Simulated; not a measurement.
LuBi built on the zincblende prototype, relaxed with r2SCAN: space group F-43m (No. 216), cubic; a = 6.925 Å in the conventional setting, 41.51 Å³ an atom. Lu is surrounded by 4 Bi at 3.00 Å; Bi is surrounded by 4 Lu at 3.00 Å. The cell was then strained (x, y and z are the cube axes), with the atoms relaxed again; stress is positive in compression. Values at 0 K without nuclear motion; spin polarisation is off, and the phase may be a hypothetical one.

- Uniaxial +0.5 % along z, other directions held: r2SCAN's stress changes by -0.21 GPa along the strain and -0.18 GPa across it.
- Isotropic +1.98 % on every length: the pressure changes by -2.00 GPa.
- Epitaxial strain of +1.13 % in the (001) plane: the free normal strain is -2.03 % and the in-plane stress changes by -0.16 GPa.

**Question.** Estimate C₁₁, C₁₂ and the bulk modulus from the uniaxial step.

**Answer.** With compression positive, C₁₁ ≈ −Δσ∥/ε = (+0.21)/(+0.0050) = 42 GPa and C₁₂ ≈ (+0.18)/(+0.0050) = 36 GPa; B = (C₁₁ + 2C₁₂)/3 = 38 GPa. A one-sided step carries third-order terms: it reads low by some per cent.

**Question.** What bulk modulus does the isotropic step give?

**Answer.** Δ ln V = 3 ln(1.0198) = +0.0588, so B ≈ −ΔP/Δ ln V = 34 GPa, against 38 GPa from C₁₁ and C₁₂; one-sided steps of finite size carry third-order terms.

**Question.** What do the film's normal strain and stress say about the elastic constants?

**Answer.** ε⊥/ε∥ = (-0.0203)/(+0.0113) = -1.80, which linear elasticity sets to −2C₁₂/C₁₁ = -1.71 from the uniaxial step. The biaxial modulus is M = −Δσ/ε∥ = 14 GPa (C₁₁ + C₁₂ − 2C₁₂²/C₁₁ = 16 GPa).

**Question.** How much elastic energy does the film store, with 41.51 Å³ an atom?

**Answer.** u = M ε∥² = −Δσ ε∥ = +0.16 × (+0.0113) = 0.0018 GPa, and 1 GPa Å³ is 6.2415 meV: 0.47 meV an atom. The total energies of the two runs differ by 0.55 meV an atom.

Time and hardware: 4 timed runs behind this (r2SCAN single point; inputs of 2 atoms) took 5.7 to 18 s of wall time each, on 2 to 4 threads (processor not recorded). The program was a development build.
